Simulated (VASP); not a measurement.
# SnO₂: on-the-fly training of a machine-learned force field

SnO₂, P4_2/mnm (no. 136), 24 atoms in the cell. RPBE, machine-learned force field (on-the-fly training); PAW potentials Sn, O (PBE set).

Atoms in the training cell: 24; Temperature the field is meant for (K): 900; Ensemble of the training: NpT, Langevin, temperature ramp.

## Input

INCAR:
```
SYSTEM = SnO2
ALGO = Normal
EDIFF = 1E-6
ENCUT = 520
GGA = RP
IBRION = 0
ISIF = 3
ISMEAR = 0
ISYM = 0
KPAR = 4
LANGEVIN_GAMMA = 10 10
LANGEVIN_GAMMA_L = 5
LASPH = .TRUE.
LCHARG = .FALSE.
LREAL = Auto
LWAVE = .FALSE.
MDALGO = 3
ML_LMLFF = .TRUE.
ML_MB = 1200
ML_MCONF = 600
ML_MODE = train
NELM = 80
NELMIN = 4
NSW = 6000
NWRITE = 0
PMASS = 100
POTIM = 1.5
PREC = Normal
RANDOM_SEED = 429118 0 0
SIGMA = 0.05
TEBEG = 270
TEEND = 1170
```

KPOINTS:
```
k-points
0
Monkhorst-Pack
  2 2 2
```

POSCAR:
```
SnO2
1.0
    4.738000000000      4.738000000000      0.000000000000
   -4.738000000000      4.738000000000      0.000000000000
    0.000000000000      0.000000000000      6.373000000000
Sn O
8 16
Direct
    0.486536785009     -0.003307899348      0.247661745281
    0.509855372123      0.004531033945      0.751032854850
   -0.008468305250      0.498530183401      0.257049230542
    0.012078209068      0.491376017726      0.738388558004
    0.004063447975      0.016198507563      0.001910081034
   -0.011497452735      0.010437560044      0.489048555091
    0.492925534504      0.500894569043     -0.006715644484
    0.503104426963      0.496096679344      0.494450670723
    0.507848204730      0.695560726977      0.234531397727
    0.492164557942      0.688315678157      0.748369792328
   -0.008033315868      0.201195330144      0.249643316419
   -0.008562247295      0.188191755461      0.746269979628
    0.677409048240     -0.001670830590      0.002116294359
    0.693285898037      0.014434229880      0.506746470948
    0.181973314755      0.514372808539     -0.010372351742
    0.193385579650      0.500066957191      0.481279493599
    0.496902411006      0.306958373738      0.259056964053
    0.497192455191      0.319253790877      0.739653480969
   -0.007419358766      0.803875967017      0.263639397040
    0.018995012258      0.818899405254      0.756043461909
    0.317773336492     -0.000027289093     -0.005711076754
    0.315206967630      0.008993777845      0.496266586237
    0.808161055746      0.498670179453      0.005735601690
    0.803824753288      0.501345801097      0.502281952883
```

Commands:
```
cat potpaw_PBE.64/Sn/POTCAR potpaw_PBE.64/O/POTCAR > POTCAR
# POSCAR: the crystal's sites, moved at random by about 0.06 A along each axis
mpirun -np 4 vasp_std > vasp.out
cp ML_ABN ../ML_AB.train
cp ML_FFN ../ML_FF.train
```

## Result

- MD steps with a DFT calculation: 200
- MD steps: 6000
- Force error on the training data while learning (meV/Å): 20.2
- Energy error on the training data while learning (meV/atom): 0.329
- Last threshold of the force error (eV/Å): 0.0131

Errors on the training data as learning went on:

| MD step | Energy (meV/atom) | Forces (meV/Å) | Stress (kbar) |
|---|---|---|---|
| 1 | 1.548 | 189.7 | 148.07 |
| 5 | 0.069 | 38.1 | 0.15 |
| 9 | 0.178 | 23.9 | 0.47 |
| 13 | 0.124 | 20.1 | 0.45 |
| 89 | 0.206 | 15.8 | 1.04 |
| 1585 | 0.168 | 15.3 | 0.72 |
| 2637 | 0.212 | 16.3 | 0.69 |
| 3376 | 0.233 | 17.1 | 0.67 |
| 3936 | 0.254 | 17.5 | 0.69 |
| 4416 | 0.259 | 18.0 | 0.69 |
| 4826 | 0.258 | 18.6 | 0.67 |
| 5200 | 0.275 | 19.3 | 0.69 |
| 5523 | 0.315 | 19.4 | 0.65 |
| 5985 | 0.329 | 20.2 | 0.67 |

DFT calculations in each fifth of the run: 38, 18, 35, 47, 62.

ML_LOGFILE:
```
ML_LOGFILE 0.2.5

* MEMORY INFORMATION ********************

Estimated memory consumption for ML force field generation (MB):

Persistent allocations for force field  :    339.7
|
|-- CMAT for basis  :     52.4
|-- SINV for basis  :     13.1
|-- FMAT for basis  :    242.8
|-- DESC for basis  :      5.9
|-- DESC product matrix  :      6.6

Persistent allocations for ab initio data     :      1.3
|
|-- Ab initio data  :      1.3
|-- Ab initio data (new)  :      0.1

Temporary allocations for sparsification  :    124.8
|
|-- SVD matrices  :    124.7

Other temporary allocations  :     47.8
|
|-- Descriptors  :      8.5
|-- Regression  :     30.1
|-- Prediction  :      9.2

Total memory consumption  :    526.8

********************

* MACHINE LEARNING SETTINGS ********************

General settings
------------------------------------------------------------
Machine learning operation mode in strings (supertag)  :         train (I) ML_MODE
Machine learning operation mode  :             0     ML_ISTART
Machine learning force field type  :        kernel     ML_TYPE
Controls the verbosity of the output at each MD step when machine learning is used  :             1     ML_OUTPUT_MODE
[... 444 lines left out ...]

Program part                                         system clock (sec)       cpu time (sec)
---------------------------------------------------|--------------------|-------------------
Setup (file I/O, parameters,...)                   |              0.468 |              0.413
Descriptor and design matrix                       |            155.349 |            153.184
Sparsification of configurations                   |             13.366 |             13.190
Regression                                         |             16.018 |             15.665
Prediction                                         |            410.402 |            403.943
---------------------------------------------------|--------------------|-------------------
TOTAL                                              |            595.603 |            586.395

********************
```

Limits: These errors are on the data that the field was fitted to, not on fresh structures.

VASP 6.6.1 took 5706 s on 4 cores (Intel Xeon Platinum 8259CL @ 2.50GHz (Skylake/Cascade Lake)), a shared host.
